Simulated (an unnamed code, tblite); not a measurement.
ZnBr₂: GFN2-xTB, run from Python

These are simulated results from tblite 0.8.0, not measurements. The cell was built from a prototype and was relaxed with r2SCAN+rVV10 in plane waves (unnamed code). Not every such cell is a known phase. All runs are without spin polarisation.

The symmetry is R3m (No. 160, trigonal); a = 3.628 Å, c = 19.642 Å in the conventional setting, 24.88 Å³ an atom. Zn is surrounded by 6 Br at 2.66 Å; Br is surrounded by 3 Zn at 2.66 Å.

tblite solves periodic systems at the zone centre alone, so the script builds a cluster of 3×3×1 conventional cells (81 atoms), which folds in a coarse mesh of k points.

run.py reads:

```python
import json
from ase import Atoms
from ase.build import make_supercell
from ase.units import Bohr, GPa, Hartree
from tblite.interface import Calculator

atoms = Atoms(['Zn', 'Br', 'Br'],
              cell=[[1.81404756, 1.04734085, 6.54744624], [-1.81404756, 1.04734085, 6.54744624], [0.0, -2.0946817, 6.54744624]],
              scaled_positions=[[2.767e-06, 2.767e-06, 2.767e-06], [0.416438019, 0.416438019, 0.416438019], [0.250225881, 0.250225881, 0.250225881]],
              pbc=True)
cluster = make_supercell(atoms, [[0, 3, -3], [3, -3, 0], [-1, -1, -1]])
calc = Calculator('GFN2-xTB', cluster.numbers, cluster.positions / Bohr, lattice=cluster.cell[:] / Bohr, periodic=cluster.pbc)
calc.set('temperature', 0.02 / Hartree)
calc.set('max-iter', 150)
res = calc.singlepoint()
levels = res.get('orbital-energies') * Hartree
nv = round(res.get('orbital-occupations').sum() / 2)
cells = len(cluster) // len(atoms)
out = {'energy_per_cell': res.get('energy') * Hartree / cells, 'homo': levels[nv - 1], 'lumo': levels[nv],
       'stress': (-res.get('virial') * Hartree / cluster.get_volume() / GPa).tolist(), 'charges': res.get('charges')[:len(atoms)].tolist(), 'electrons': 2 * nv / cells}
json.dump(out, open('results.json', 'w'))
for key, value in out.items():
    print(key, value)
```

Command: `python run.py`.

Output:

```
------------------------------------------------------------
  cycle        total energy    energy error   density error
------------------------------------------------------------
      1     -218.8292367825  -2.1899915E+02   5.0541198E-01
      2     -233.7397418066  -1.4910505E+01   1.0823957E+00
      3     -230.6503816513   3.0893602E+00   1.2294586E+00
      4     -238.1856952103  -7.5353136E+00   2.1323860E-01
      5     -239.2415848392  -1.0558896E+00   4.1270903E-02
      6     -239.0041135310   2.3747131E-01   5.2255380E-02
      7     -239.1936962389  -1.8958271E-01   2.3152646E-02
      8     -239.2214288622  -2.7732623E-02   1.6236623E-02
      9     -239.2428578293  -2.1428967E-02   8.2280378E-04
     10     -239.2429172398  -5.9410493E-05   1.8043786E-04
     11     -239.2429172325   7.3152080E-09   1.8043205E-04
     12     -239.2429138893   3.3431551E-06   2.3832801E-04
     13     -239.2429130110   8.7833450E-07   1.0246232E-04
     14     -239.2429111170   1.8939418E-06   1.7566500E-04
     15     -239.2429123907  -1.2736542E-06   8.0163425E-05
     16     -239.2429127162  -3.2546282E-07   9.0771930E-06
------------------------------------------------------------

energy_per_cell -241.1159722782772
homo -11.68228172934607
lumo -7.698511822005517
stress [[6.004820871844624, -3.246651354380028e-06, 6.576405115860209e-09], [-3.246651354378182e-06, 6.004816853964931, 1.8292242222328583e-08], [6.576405125492702e-09, 1.8292242200431243e-08, 0.34525198843501437]]
charges [0.251536268352765, -0.12598721049143208, -0.12554762341165185]
electrons 16.0
```

The cycle table is in hartree for the whole cluster, and the lines after it are in eV (the energy for one cell). The printed stress is in GPa and positive in compression, and the pressure is its mean diagonal.

GFN2-xTB gives a gap of 3.98 eV. On the same cell, plane-wave PBE (unnamed code, 8×8×8 k points and the special points) gives a gap of 2.31 eV and r2SCAN a gap of 2.90 eV; on shared hosts these took about 11 and 25 core-seconds on the 3-atom cell. Semilocal gaps usually lie below measured ones. xTB was fitted to molecules, so gaps, charges and pressures of solids can be far off, and the gap also depends on the size of the cluster.

The same script was run on cells scaled at fixed shape and fractional coordinates:

```
volume (Å³/atom)  energy (meV/atom)  pressure (GPa, positive in compression)  gap (eV)
           21.89              141.7                                    11.75      4.65
           23.39               53.2                                     7.54      4.32
           24.88                0.0                                     4.12      3.98
           26.37              -26.3                                     1.60      3.66
           27.86              -31.9                                    -0.30      3.35
```

A Birch-Murnaghan fit puts the minimum at 27.59 Å³/atom, 10.9 % above the given cell, with a bulk modulus of 32.9 GPa at fixed shape.

xTB was fitted mostly to molecules, and a small cluster samples few k points, so gaps, pressures and kinks along a curve can be far from a solid's.

Spin-orbit coupling is left out.
